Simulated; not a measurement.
# TaTe (Pm-3m): notebook

The runs below take TaTe through phonons, elastic constants, with PBE.

Program: an electronic-structure code. These are calculated values, not measurements. Logs are shortened: lines on timing, memory, paths and dates and some standing lists are left out, and cuts for length are marked.

**1. The crystal as given**

The structure is cubic, space group Pm-3m (No. 221). The conventional cell has a = 3.617 Å, b = 3.617 Å, c = 3.617 Å, α = 90.00°, β = 90.00°, γ = 90.00°. Ta (site symmetry m-3m) is surrounded by 8 Te at 3.13 Å. Te (site symmetry m-3m) is surrounded by 8 Ta at 3.13 Å.

The cell was built by a generator and needn't be a form met in nature.

**2. Phonons, PBE**

input.yaml

```yaml
crystal:
  lattice:
    - [3.61694559, 0.0, 0.0]
    - [0.0, 3.61694559, 0.0]
    - [0.0, 0.0, 3.61694559]
  atoms:
    - { symbol: Ta, position: [0.0, 0.0, 0.0] }
    - { symbol: Te, position: [0.5, 0.5, 0.5] }
hamiltonian:
  xc: pbe
  pseudopotentials: { kind: paw }
kpoints:
  mp_grid: { grid: [5, 5, 5] }
scf:
  occupations: { method: fermi_dirac, width: 0.05 }
phonons:
  method: dfpt
```

Potentials or basis: built-in PAW.

The run is started by

```bash
> dft run input.yaml --threads 2 --pin off --max-ram 5632MiB --backend cpu --events-out ev --progress --plain --runs-dir out
```

The log of the run:

```text
Warning: RAYON_NUM_THREADS=2 ignored (pool sized by the plan → 2); use --threads N
Engine: dft, x86_64-unknown-linux-gnu
Pseudopotentials: kind: paw
Pseudopotential: Ta, paw, valence charge 13, recommended cutoff 420 eV (normal), Ta.paw
Pseudopotential: Te, paw, valence charge 16, recommended cutoff 420 eV (normal), Te.paw
Functional definition: PBE
  parameter kappa = 0.804
  parameter beta = 0.06672455060314922
  exchange = pbe_x(kappa = kappa, mu = beta*pi^2/3)
  correlation = pbe_c(beta = beta)
Crystal: 2 atoms, lattice volume = 47.318 Å³
Basis set: ecut = 420 eV, 925 PW (Γ), exchange–correlation on 50×50×50 points (8 copies of the dense FFT grid, shifted against one another)
Bands: 19, of which v1, the nominal top of the filled ones, is band 15 counted from 1 (14 counted from 0)
Symmetry: 48 space group operations
k-points: 18 of 125 (irreducible under 8 space group operations, time reversal used)
Non-local potential: Ta, projectors of the file, l = 0: 3, l = 1: 2, l = 2: 2, l = 3: 1
Non-local potential: Te, projectors of the file, l = 0: 2, l = 1: 2, l = 2: 2, l = 3: 2
PAW form: soft (Blöchl's): semilocal exchange-correlation on the pseudo side does not see the compensation charge
PAW one-centre angular grid: Ta, 590 points (default); XC on 64 Gauss nodes
PAW one-centre angular grid: Te, 590 points (default); XC on 64 Gauss nodes
Initial density: superposition of atomic densities (neutral atoms: chi_scale 0, normalization atom), corrected by the library's trained network
Initial wavefunctions: pseudopotential atomic-orbital guess
Functional: x = pbe(κ = 0.804, μ = 0.2195149727645171), c = pbe(β = 0.06672455060314922)
SCF iter   1: F=—  HF=-16911.394882 eV  |F-HF|=—  |Δ(HF+E_count)|=         —  Δρ=2.67e-3  dr2=2.00e-3  ethr=1.77e-3  ⟨swp⟩=5.6  Hψ=1685  notcnv=0
preconditioner: auto → Resta (q_TF=auto, 2.515 Å⁻¹)  ε∞=7.8  [insulator: Δε(μ)=0.141 eV  Ē_g=6.880 eV  σ=0.050 eV  W_gap=0.55  n_scr=18 (ndim 8)  ℏωp=17.9 eV  f_vac=0.000  D(μ)=3.30/eV (n_scr^D=32)  ε∞_Penn≈7.8]
SCF iter   2: F=—  HF=-16911.394988 eV  |F-HF|=—  |Δ(HF+E_count)|=   1.07e-4  Δρ=1.53e-3  dr2=6.47e-4  ethr=6.91e-6  ⟨swp⟩=2.2  Hψ=720  notcnv=0
SCF iter   3: F=—  HF=-16911.395285 eV  |F-HF|=—  |Δ(HF+E_count)|=   2.97e-4  Δρ=3.32e-4  dr2=4.01e-5  ethr=2.23e-6  ⟨swp⟩=2.0  Hψ=587  notcnv=0
SCF iter   4: F=—  HF=-16911.395280 eV  |F-HF|=—  |Δ(HF+E_count)|=   4.72e-6  Δρ=9.35e-5  dr2=3.23e-6  ethr=1.38e-7  ⟨swp⟩=2.0  Hψ=553  notcnv=0
SCF iter   5: F=—  HF=-16911.395280 eV  |F-HF|=—  |Δ(HF+E_count)|=   4.11e-7  Δρ=3.14e-5  dr2=1.89e-7  ethr=1.11e-8  ⟨swp⟩=2.1  Hψ=396  notcnv=0
SCF iter   6: F=—  HF=-16911.395284 eV  |F-HF|=—  |Δ(HF+E_count)|=   4.34e-6  Δρ=4.75e-6  dr2=1.08e-8  ethr=6.52e-10  ⟨swp⟩=2.0  Hψ=589  notcnv=0
SCF iter   7: F=—  HF=-16911.395284 eV  |F-HF|=—  |Δ(HF+E_count)|=   4.80e-9  Δρ=1.08e-6  dr2=3.94e-10  ethr=3.71e-11  ⟨swp⟩=2.0  Hψ=569  notcnv=0
SCF iter   8: F=-16911.395284 eV  HF=-16911.395284 eV  |F-HF|=1.09e-11  |Δ(HF+E_count)|=  1.20e-10  Δρ=1.41e-7  dr2=6.52e-12  ethr=1.00e-12  ⟨swp⟩=5.0  Hψ=1710  notcnv=0
SCF 1 converged in 8 iterations: F = -16911.395284 eV  dr2 = 6.52e-12
DFPT response loops at Γ: preconditioner auto → Kerker (q_TF=auto, 2.515 Å⁻¹) (partly filled bands, converged f_vac=0.000); β = 1.00, the filter's whole step (`scf.mixing.beta` (0.50) is not read by the response loops under this deck's `scf.mixing.preconditioner`; to damp them name `kerker` or `kerker_dos`, under which they read `scf.mixing.beta`, and type it under 1.00, their step now; both keys bind the ground state too); Broyden in place of MSR1
SCF converged after 8 iterations
Free energy (F): -16911.395284 eV
Harris-Foulkes:  -16911.395284 eV  (|F-HF|=1.09e-11)
Internal energy: -16911.369722 eV  (E = F + TS)
E sigma→0 (E₀):  -16911.382503 eV
Entropy (-TS):   -0.025562 eV (-12.781 meV/atom)
Fermi energy:    14.816126 eV
--- Per-component energies (eV) ---
  E_band       = -350.616108
  E_kinetic    = 541.258174
  E_local      = -1587.452931  (includes V_loc(G=0)·N_el)
  E_nonlocal   = -296.877812
  E_hartree    = 895.342737
  E_xc         = -340.299138
  E_vxc        = -305.133012  (∫ρ·V_xc dr)
  E_paw        = -13058.927451  (= ΣΔE_a)
  E_vpaw       = -493.096078  (= ΣTr[D̂ρ^β])
  E_aug_tail   = -0.000044  (compensation charges beyond the density's cutoff)
  E_ewald      = -3064.413258
  E_smearing   = -0.025562  (= −TS)
  E_closure    = 0.000000  (closes the sum)
  Σ components = -16911.395284   (vs F -16911.395284, Δ=0.00e0)
--- Band table (eV; the first three rows and the last of 18) ---
  k-point 0: bands = ["-54.1135", "-22.9466", "-22.9466", "-22.9312", "-22.9312", "-22.9312", "-20.5094", "-20.5094", "-20.5094", "1.0561", "12.5878", "12.5878", "13.2451", "13.2451", "13.2451", "15.2835", "15.8700", "15.8700", "15.8700"]
  k-point 1: bands = ["-54.1129", "-22.9464", "-22.9417", "-22.9335", "-22.9335", "-22.9311", "-20.5352", "-20.5057", "-20.5057", "1.4362", "10.0966", "12.7902", "12.7907", "12.7907", "14.0792", "15.9264", "16.6611", "16.6611", "17.4132"]
  k-point 2: bands = ["-54.1119", "-22.9462", "-22.9371", "-22.9371", "-22.9339", "-22.9308", "-20.5766", "-20.4998", "-20.4998", "2.2660", "7.6537", "12.2613", "12.2613", "13.1792", "16.0210", "16.1307", "18.2507", "18.2507", "18.7090"]
  k-point 17: bands = ["-54.1087", "-22.9424", "-22.9424", "-22.9406", "-22.9265", "-22.9265", "-20.5578", "-20.5547", "-20.5547", "3.8157", "9.3327", "9.3327", "9.8302", "14.4542", "15.2747", "15.2747", "17.8518", "17.8518", "18.3904"]
--- Phonons (Γ-DFPT): 2 representative perturbations + reference, on 18 of 125 k-points (Σ response iterations 6) ---
  k mesh reduced under 8 symmetry operations, with k and −k counted as one. Each operation leaves every solved perturbation unchanged. A smaller set is not used because it would not reduce the number of displacements times k-points to solve
  ASR residual: 1.093e-3 → 0.000e0 eV/Å²; symmetrization residual: 5.162e-6 eV/Å²
  ASR residual per site (eV/Å²): 1.09e-3 1.94e-4
  Γ frequencies (cm⁻¹): 0.00 0.00 0.00 53.30 53.30 53.30
  non-analytic LO–TO correction: not included (Born effective charges unavailable; polar crystals: no LO–TO splitting at Γ)
```

second_order_force_constants.tsv:

```text
# format = dft-second-order-force-constants/2
# a1_ang = 3.61694559e0 0e0 0e0
[... 65 lines left out ...]
# asr_residual_post_ev_ang2 = 0e0
# symmetrization_residual_ev_ang2 = 5.161921080798493e-6
# units = eV/Å^2
# kappa	j	t1	t2	t3	kappa_j	phi_xx	phi_xy	phi_xz	phi_yx	phi_yy	phi_yz	phi_zx	phi_zy	phi_zz
0	0	0	0	0	0	7.816705962094375e-1	-1.6434602192104442e-32	-0e0	-1.6434602192104442e-32	7.816705962094375e-1	-0e0	-0e0	-0e0	7.816705962094375e-1
0	1	0	0	0	1	-7.816705962094375e-1	1.6434602192104442e-32	0e0	1.6434602192104442e-32	-7.816705962094375e-1	0e0	0e0	0e0	-7.816705962094375e-1
1	0	0	0	0	0	-7.816705962094375e-1	1.6434602192104442e-32	0e0	1.6434602192104442e-32	-7.816705962094375e-1	0e0	0e0	0e0	-7.816705962094375e-1
1	1	0	0	0	1	7.816705962094375e-1	-1.6434602192104442e-32	-0e0	-1.6434602192104442e-32	7.816705962094375e-1	-0e0	-0e0	-0e0	7.816705962094375e-1
```

Run time: 5.1 s. Hardware: 2 threads of Intel Xeon at 2.70GHz, shared host; peak memory 0.43 GiB.

What came out:

```yaml
Free_energy: -16911.3953 eV
Band_gap_on_the_k_mesh: none (metal or under the smearing width)
Highest_phonon_frequency_at_Γ: 53 cm⁻¹
```

Levels at points of the mesh, in eV from the Fermi level:
| k point | band 12 | band 13 | band 14 | band 15 | band 16 | band 17 |
| --- | --- | --- | --- | --- | --- | --- |
| (0.00, 0.00, 0.00) | -2.23 | -1.57 | -1.57 | -1.57 | 0.47 | 1.05 |

Phonon frequencies in cm⁻¹ (negative: imaginary):
```csv
q point,frequencies
"(0.000, 0.000, 0.000)",0 0 0 53 53 53
```

**3. Elastic constants, PBE**

Edit input.yaml of step 2 so:

```diff
@@ -15,3 +15,7 @@
   occupations: { method: fermi_dirac, width: 0.05 }
-phonons:
-  method: dfpt
+output:
+  forces: true
+  stress: true
+elastic:
+  mode: relaxed_ion
+  stencil: two_point
```

Potentials or basis: built-in PAW.

The run is started by

```bash
> dft run input.yaml --threads 2 --pin off --max-ram 5632MiB --backend cpu --events-out ev --progress --plain --runs-dir out
```

Wall time 4 s (2 threads of Intel Xeon at 2.70GHz, shared host); peak memory 0.36 GiB.

Results (log left out):

* Free energy: -16911.3953 eV
* Pressure: -16.4 GPa
* Band gap on the k mesh: none (metal or under the smearing width)
* Elastic constants C11, C12, C44: 120, 28, 39 GPa
* Voigt bulk modulus: 58 GPa

Levels at points of the mesh, in eV from the Fermi level:
```
           k point  band 11  band 12  band 13  band 14  band 15  band 16  band 17  band 18
(0.00, 0.00, 0.00)    -2.23    -2.23    -1.57    -1.57    -1.57     0.47     1.05     1.05
```

Elastic tensor in Voigt notation (GPa, in the Cartesian axes of the cell as first typed):
```
120  28  28   0   0   0
 28 120  28   0   0   0
 28  28 120   0   0   0
  0   0   0  39   0   0
  0   0   0   0  39   0
  0   0   0   0   0  39
```

Caveat: the cell is more than 3 GPa from zero pressure, which shifts response properties; elastic constants of metals need much finer meshes, so these are rough; so large a pressure means that the cell lies far from this level's equilibrium, or that cutoff or potentials fall short.
